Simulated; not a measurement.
An input:

```yaml
crystal:
  lattice:
    - [-1.8827683309, 1.8827683309, 1.8827683309]
    - [1.8827683309, -1.8827683309, 1.8827683309]
    - [1.8827683309, 1.8827683309, -1.8827683309]
  atoms:
    - { symbol: Hg, position: [0.0, 0.0, 0.0] }
hamiltonian:
  xc: pbesol
  pseudopotentials:
    kind: paw
    paw:
      Hg: "pseudopotentials/Hg.paw"
basis:
  ecutwfc: 420
  fft_grid_basis: typed
kpoints:
  mp_grid: { grid: [14, 14, 14], shift: [0, 0, 0] }
magnetization:
  spin_polarized: false
scf:
  occupations: { method: fermi_dirac, width: 0.1 }
  lower_state_search: "off"
output:
  stress: true
  write_density: true
  write_potential: true
  elf: true
  volumetric_format: npy
```

Terminal output

```
Warning: the record states the generating functional pbe (its physics header spells it `PBE`), which answers neither for hamiltonian.xc's functional nor for the pbesol family's — results may be inconsistent (PPs are generated against a specific XC)
Engine: dft, aarch64-unknown-linux-gnu
Pseudopotentials: kind: paw
Pseudopotential: Hg, paw, valence charge 20, recommended cutoff 420 eV (normal) 
Functional definition: PBEsol
  exchange = pbesol_x
  correlation = pbesol_c
Crystal: 1 atoms, lattice volume = 26.696 Å³
Basis set: ecut = 420 eV, 531 PW (Γ)
Bands: 14, of which v1, the nominal top of the filled ones, is band 10 counted from 1 (9 counted from 0)
Symmetry: 48 space group operations
Space group: Im-3m (ITA 229), of the structure as read, at distance tolerance 3.0e-5 Å
k-points: 104 of 2744
Non-local potential: Hg, projectors of the file, l = 0: 3, l = 1: 2, l = 2: 2, l = 3: 1
PAW form: soft (Blöchl's): semilocal exchange-correlation on the pseudo side does not see the compensation charge
PAW frozen core: Hg, regenerated for the run's functional, and the local potential with it (the file was generated under x = pbe(κ = 0.804, μ = 0.2195149727645171), c = pbe(β = 0.06672455060314922))
PAW one-centre angular grid: Hg, 590 points (default); XC on 64 Gauss nodes
Initial density: superposition of atomic densities (neutral atoms: chi_scale 0, normalization atom), corrected by the library's trained network
Initial wavefunctions: pseudopotential atomic-orbital guess
Functional: x = pbesol(κ = 0.804, μ = 0.12345679012345678), c = pbesol(β = 0.046)
SCF iter   1: F=—  HF=-13667.979839 eV  |F-HF|=—  |Δ(HF+E_count)|=         —  Δρ=2.90e-3  dr2=2.26e-3  ethr=1.77e-3  ⟨swp⟩=5.1  Hψ=7381  notcnv=0
SCF iter   2: F=—  HF=-13667.979502 eV  |F-HF|=—  |Δ(HF+E_count)|=   3.37e-4  Δρ=1.23e-3  dr2=3.70e-4  ethr=1.13e-5  ⟨swp⟩=2.5  Hψ=2851  notcnv=0
SCF iter   3: F=—  HF=-13667.979384 eV  |F-HF|=—  |Δ(HF+E_count)|=   1.18e-4  Δρ=3.49e-4  dr2=1.69e-5  ethr=1.85e-6  ⟨swp⟩=2.0  Hψ=1972  notcnv=0
SCF iter   4: F=—  HF=-13667.979383 eV  |F-HF|=—  |Δ(HF+E_count)|=   1.04e-6  Δρ=4.85e-5  dr2=3.40e-7  ethr=8.44e-8  ⟨swp⟩=2.6  Hψ=2385  notcnv=0
iter 5 did not close the SCF: its close was put off for the readings that it lacked (scf_convergence_deferred on its scf_iter line)
SCF iter   5: F=-13667.979383 eV  HF=-13667.979383 eV  |F-HF|=2.14e-8  |Δ(HF+E_count)|=   1.12e-7  Δρ=1.39e-5  dr2=6.21e-8  ethr=1.70e-9  ⟨swp⟩=2.1  Hψ=2149  notcnv=0
SCF iter   6: F=-13667.979383 eV  HF=-13667.979383 eV  |F-HF|=6.11e-10  |Δ(HF+E_count)|=  2.84e-10  Δρ=2.38e-6  dr2=1.10e-9  ethr=3.11e-10  ⟨swp⟩=5.0  Hψ=7450  notcnv=0
SCF 1 converged in 6 iterations: F = -13667.979383 eV  dr2 = 1.10e-9
SCF converged after 6 iterations
Free energy (F): -13667.979383 eV
Harris-Foulkes:  -13667.979383 eV  (|F-HF|=6.11e-10)
Internal energy: -13667.971375 eV  (E = F + TS)
E sigma→0 (E₀):  -13667.975379 eV
Entropy (-TS):   -0.008008 eV (-8.008 meV/atom)
Fermi energy:    12.189367 eV
--- Per-component energies (eV) ---
  E_band       = -429.778859
  E_kinetic    = 604.223874
  E_local      = -2687.752884  (includes V_loc(G=0)·N_el)
  E_nonlocal   = 76.531927
  E_hartree    = 1142.173584
  E_xc         = -218.576729
  E_vxc        = -261.145513  (∫ρ·V_xc dr)
  E_paw        = -9801.569864  (= ΣΔE_a)
  E_vpaw       = -445.984071  (= ΣTr[D̂ρ^β])
  E_aug_tail   = 0.000901  (compensation charges beyond the density's cutoff)
  E_ewald      = -2783.330834
  E_core_change = 0.328651  (= ΣΔE_core)
  E_smearing   = -0.008008  (= −TS)
  E_closure    = 0.000000  (closes the sum)
  Σ components = -13667.979383   (vs F -13667.979383, Δ=0.00e0)
--- Stress (GPa, compression-positive) ---
       -2.501526      -0.000000      -0.000000
       -0.000000      -2.501526       0.000000
        0.000000      -0.000000      -2.501526
  P = ⅓ Tr σ = -2.5015 GPa (-25.015 kbar)
--- Band table (eV; the first three rows and the last of 104) ---
  k-point 0: bands = ["-102.1641", "-50.5411", "-50.5411", "-50.5411", "4.2135", "5.6456", "5.6456", "5.6456", "6.3573", "6.3573", "26.4723", "26.4723", "26.4723", "26.9764"]
  k-point 1: bands = ["-102.1641", "-50.5422", "-50.5415", "-50.5411", "4.3376", "5.6272", "5.6547", "5.6983", "6.3378", "6.3580", "25.3831", "26.1838", "26.4754", "26.4894"]
  k-point 2: bands = ["-102.1640", "-50.5452", "-50.5427", "-50.5410", "4.6797", "5.5761", "5.7032", "5.8495", "6.2942", "6.3606", "22.8394", "25.1362", "25.3467", "26.2306"]
  k-point 103: bands = ["-102.1629", "-50.5588", "-50.5588", "-50.5588", "5.1026", "5.1026", "6.7458", "6.7458", "6.7458", "14.7142", "16.0616", "16.0616", "16.0616", "21.7784"]
```

The PBEsol equation of state behind this took 1.6 s of wall time on 2 threads of Arm Neoverse V1. The host was shared, and the program was a development build.
